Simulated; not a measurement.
GaAs (honeycomb monolayer) at its r2SCAN geometry, run at 2 levels of theory. Spin-unpolarised throughout. Whether this structure exists isn't addressed.

The LDA input:
```yaml
crystal:
  lattice:
    - [3.9939325464, 0.0, 0.0]
    - [-1.9969662732, 3.4588470462, 0.0]
    - [0.0, 0.0, 24.6]
  atoms:
    - { symbol: Ga, position: [0.3333333333, 0.6666666667, 0.3228457223] }
    - { symbol: As, position: [0.6666666667, 0.3333333333, 0.3438209444] }
  periodic: [true, true, false]
kpoints:
  mp_grid: { grid: [12, 12, 1] }
  band_path:
    path: [[0.0, 0.0, 0.0], [0.5, 0.0, 0.0], [0.3333333333, 0.3333333333, 0.0]]
    npoints: 1
hamiltonian:
  xc: lda
scf:
  occupations: { method: fixed }
  n_extra_bands: 4
output:
  forces: true
  stress: true
  eigenvalues: true
```

Main results, then, where recorded, the levels near the gap in eV from the Fermi energy (columns number the bands from 0), one row a point of the path (Γ, M, K):
```
Crystal: 2 atoms, lattice volume = 339.834 Å³
Symmetry: 6 space group operations
Space group: P3m1 (ITA 156)
```
```
Basis set: ecut = 420 eV, 6719 PW (Γ)
k-points: 19 of 144 (time reversal used)
SCF converged after 7 iterations
Free energy (F): -8480.210679 eV
Fermi energy:    -5.427854 eV
--- Forces (eV/Å), atoms counted from 1 ---
  atom   1  Ga      0.00000      0.00000      0.00392
  atom   2  As      0.00000      0.00000    -0.00401
--- 2D stress c σ (N/m, compression-positive) ---
       -0.770886       0.000000       0.000000
        0.000000      -0.770886       0.000000
        0.000000       0.000000       0.000000
  P = ½ c Tr σ = -0.7709 N/m
```
```tsv
band_9	band_10	band_11	band_12	band_13	band_14	band_15	band_16
-14.515	-11.402	-2.512	-0.230	-0.230	1.010	3.544	4.978
-14.490	-9.914	-6.171	-1.711	-0.517	1.753	2.520	6.504
-14.494	-9.633	-6.191	-3.416	0.000	1.828	5.451	6.458
```

With LDA the valence top lies at K and the conduction bottom at Γ, 1.01 eV higher; the smallest vertical gap, at Γ, is 1.24 eV.

r2SCAN. Against the first input these blocks differ (the band path and keys that only write files left aside):
```yaml
hamiltonian:
  xc: r2scan
```

```
Basis set: ecut = 500 eV, 8687 PW (Γ)
k-points: 19 of 144 (time reversal used)
SCF converged after 8 iterations
Free energy (F): -8654.790831 eV
Fermi energy:    -5.411710 eV
--- Forces (eV/Å), atoms counted from 1 ---
  atom   1  Ga      0.00000      0.00000      0.00849
  atom   2  As      0.00000      0.00000    -0.00850
--- 2D stress c σ (N/m, compression-positive) ---
        0.055593       0.000000       0.000000
        0.000000       0.055593       0.000000
        0.000000       0.000000       0.000000
  P = ½ c Tr σ = 0.0556 N/m
```
```tsv
band_9	band_10	band_11	band_12	band_13	band_14	band_15	band_16
-14.814	-11.733	-2.520	-0.207	-0.207	1.673	3.960	5.375
-14.781	-10.166	-6.240	-1.747	-0.502	2.100	3.008	7.034
-14.785	-9.869	-6.248	-3.471	0.000	2.146	5.972	7.124
```

With r2SCAN the valence top lies at K and the conduction bottom at Γ, 1.67 eV higher; the smallest vertical gap, at Γ, is 1.88 eV. At this geometry r2SCAN finds +0.06 N/m, compression counted positive: its own equilibrium area is larger.

Totals of different functionals can't be compared.

Spin-orbit coupling is left out.

Timing: 5 timed runs behind this (inputs of 2 atoms) needed 5.3 to 20 s of wall time each (median 12 s), on 2 threads of AMD EPYC 7R13 (Zen 3), plus one NVIDIA H100 GPU for 2 of the runs. Of these: LDA single point, 5.3 s on 2 threads; r2SCAN relaxation, 12 s on one NVIDIA H100 GPU, with 2 threads; r2SCAN single point, 16 s on 2 threads. The times give a sense of scale, and aren't a controlled comparison. The hosts were shared, and the program was a development build.
